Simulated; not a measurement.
**Two states of EuSe₂**

```
Eu Se
1.0
     5.48860    0.02441   -0.04635
     0.02939    6.47036   -0.04214
    -0.03460   -0.02612    4.17372
Eu Se
2 4
Direct
  0.99045 0.99547 0.95569
  0.49063 0.48914 0.48456
  0.20945 0.35202 0.01680
  0.77820 0.63871 0.99883
  0.73609 0.12871 0.49424
  0.28596 0.86179 0.52646
```

Level: r2SCAN; 500 eV; 4×3×4 (shifted by 0, 0.5, 0.5 steps) mesh; gaussian occupations (width 0.0525 eV); the program, fixed geometry.

State A: Eu1 up, Eu2 down (collinear spin). State B: Eu1 up, Eu2 up, Se6 down (collinear spin).

Problem. Which state is lower, and how do they differ?

Solution. State A is lower by 11.2 meV an atom at zero smearing.

```json
{"state": "A", "free energy (meV/atom)": "0.0", "largest moment in a small sphere (μB)": "6.33", "net moment (μB/cell)": "0.11", "gap on mesh (eV)": "metal", "pressure (GPa)": "17.9", "largest force (eV/Å)": "2.94"}
{"state": "B", "free energy (meV/atom)": "10.9", "largest moment in a small sphere (μB)": "6.30", "net moment (μB/cell)": "12.07", "gap on mesh (eV)": "metal", "pressure (GPa)": "18.0", "largest force (eV/Å)": "2.74"}
```

Origin: a cell with some sites substituted, so it need not be a known compound. Caveats: the k mesh is coarse if the cell is a metal; atoms or cell far from equilibrium; f shells without a U or exact exchange are poorly placed.

Time and hardware: two timed runs behind this (inputs of 6 atoms) took 13 min of wall time each, on one thread of Arm Neoverse N1. Launch command: `dft run input.yaml --threads 1 --pin off --max-ram 2560MiB --backend cpu --events-out ev --progress --plain --runs-dir out`. The hosts were shared with other jobs. The program was a development build.
